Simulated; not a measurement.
The cell is an ordered 4-atom cell of KLiI₂ on the rocksalt lattice (R-3m); cell and atoms were relaxed with r2SCAN. The symmetry is R-3m (No. 166, trigonal); conventional cell a = 4.572 Å, c = 23.418 Å, 35.33 Å³ an atom. Li has 6 I at 3.11 Å; K has 6 I at 3.47 Å; I has 3 Li at 3.11 Å and 3 K at 3.47 Å.

```cif
data_structure
_symmetry_space_group_name_H-M 'R-3m:H'
_symmetry_Int_Tables_number 166
_cell_length_a 4.5725
_cell_length_b 4.5725
_cell_length_c 23.4177
_cell_angle_alpha 90.000
_cell_angle_beta 90.000
_cell_angle_gamma 120.000
_cell_volume 424.01
loop_
_atom_site_label
_atom_site_type_symbol
_atom_site_symmetry_multiplicity
_atom_site_Wyckoff_symbol
_atom_site_fract_x
_atom_site_fract_y
_atom_site_fract_z
_atom_site_occupancy
Li1 Li 3 a 0.00000 0.00000 0.00000 1
K1 K 3 b 0.66667 0.33333 0.83333 1
I1 I 6 c 0.33333 0.66667 0.92975 1
```

3 runs of the program on this cell differ in the functional (and in the settings that go with it). Levels are in eV from each run's valence top; v1 is the last filled band, c1 the first empty one.

Run A, mean stress 0.0 GPa (compression positive):

| point | v4 | v3 | v2 | v1 | c1 | c2 |
| --- | --- | --- | --- | --- | --- | --- |
| Γ | -0.33 | -0.04 | 0.00 | 0.00 | 5.53 | 6.60 |
| T | -0.21 | -0.21 | -0.13 | -0.13 | 6.48 | 6.82 |
| H₂ | -1.64 | -1.19 | -0.51 | -0.46 | 7.25 | 7.58 |
| L | -1.09 | -0.91 | -0.59 | -0.26 | 6.99 | 7.27 |
| S₀ | -1.70 | -1.21 | -0.53 | -0.46 | 7.23 | 7.87 |
| F | -0.87 | -0.78 | -0.44 | -0.30 | 6.57 | 6.75 |

Run B, mean stress +0.1 GPa (compression positive):

| point | v4 | v3 | v2 | v1 | c1 | c2 |
| --- | --- | --- | --- | --- | --- | --- |
| Γ | -0.32 | -0.04 | 0.00 | 0.00 | 4.85 | 5.92 |
| T | -0.21 | -0.21 | -0.13 | -0.13 | 5.79 | 6.13 |
| H₂ | -1.60 | -1.17 | -0.50 | -0.45 | 6.55 | 6.87 |
| L | -1.06 | -0.89 | -0.57 | -0.25 | 6.28 | 6.56 |
| S₀ | -1.66 | -1.18 | -0.52 | -0.45 | 6.52 | 7.16 |
| F | -0.85 | -0.76 | -0.43 | -0.30 | 5.87 | 6.04 |

Run C, mean stress 0.0 GPa (compression positive):

| point | v4 | v3 | v2 | v1 | c1 | c2 |
| --- | --- | --- | --- | --- | --- | --- |
| Γ | -0.31 | -0.04 | 0.00 | 0.00 | 4.56 | 5.57 |
| T | -0.20 | -0.20 | -0.12 | -0.12 | 5.46 | 5.83 |
| H₂ | -1.51 | -1.10 | -0.47 | -0.43 | 6.08 | 6.43 |
| L | -1.00 | -0.84 | -0.54 | -0.24 | 5.81 | 6.20 |
| S₀ | -1.57 | -1.12 | -0.49 | -0.43 | 6.07 | 6.67 |
| F | -0.80 | -0.71 | -0.41 | -0.29 | 5.36 | 5.69 |

**Question.** Match the runs to r2SCAN, HSE06, PBE0.

**Answer.** A is PBE0, B is HSE06, C is r2SCAN. In order of the gap: r2SCAN 4.56, HSE06 4.85, PBE0 5.53 eV.

All values are calculated for a non-magnetic cell, which may be hypothetical.

Spin-orbit coupling is left out, which matters wherever the heavy atoms make up the band edges.

The stress of a hybrid is loosely converged in these runs.

Wall time of the runs with 4 atoms in the input: PBE band structure, 20 s; r2SCAN single point, 33 s; PBE relaxation, 66 s; r2SCAN relaxation, 1.8 min; PBE0 single point, 6.9 min; HSE06 single point, 8.1 min. They ran on 2 threads (processor not recorded). Launch command: `dft run input.yaml --threads 2 --pin off --max-ram 2211MiB --backend cpu --events-out ev --progress --plain --runs-dir out`. This isn't a like-for-like benchmark. The program was a development build.
